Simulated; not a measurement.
AgBr: rattling a relaxed structure

The cell was found from a structure generator's guess, not taken from experiment.

Method: DFT PBE, scalar-relativistic, plane waves, PAW. Cutoff 420 eV; k points 6×6×4 on the computed 8-atom cell (Γ-centred); Gaussian smearing, width 0.02 eV; no spin polarisation.

The cell below (8 atoms, space group P4_322 (No. 95)) is relaxed within its symmetry.

```cif
data_structure
_symmetry_space_group_name_H-M 'P 1'
_symmetry_Int_Tables_number 1
_cell_length_a 4.8452
_cell_length_b 4.8452
_cell_length_c 10.0886
_cell_angle_alpha 90.000
_cell_angle_beta 90.000
_cell_angle_gamma 90.000
_cell_volume 236.84
loop_
_atom_site_label
_atom_site_type_symbol
_atom_site_fract_x
_atom_site_fract_y
_atom_site_fract_z
_atom_site_occupancy
Ag1 Ag 0.25130 0.50000 0.25000 1
Ag2 Ag 0.50000 0.74870 0.50000 1
Ag3 Ag 0.50000 0.25130 0.00000 1
Ag4 Ag 0.74870 0.50000 0.75000 1
Br1 Br 0.00000 0.48778 0.50000 1
Br2 Br 0.51222 0.00000 0.25000 1
Br3 Br 0.48778 0.00000 0.75000 1
Br4 Br 0.00000 0.51222 0.00000 1
```

For the test it was strained at random (σ = 1.5 % a component), the atoms were moved at random (σ = 0.05 Å), and all was relaxed again on a coarse 4×4×2 mesh (in the run’s order of axes) with 0.10 eV smearing, with no symmetry imposed.

Problem. Does it come back?

Solution. It returns, within 1 meV/atom of the unmoved cell on that mesh and with the same symmetry when read at 0.1 Å (P1 at 0.01 Å, so small strains and shifts remain). So it is stable against the distortions that fit this cell and that this random move excites. Modes that don't fit the cell aren't tested.

Wall-clock times with 8 atoms in the input, where recorded: PBE single point, 12 s; PBE cell relaxation (2 runs), 1.8 to 3.9 min each. They ran on one thread of Arm Neoverse V1. Launch command: `dft run input.yaml --threads 1 --pin off --max-ram 2560MiB --backend cpu --events-out ev --progress --plain --runs-dir out`. The times give a sense of scale, and aren't a controlled comparison. The hosts were shared, and the program was a development build.
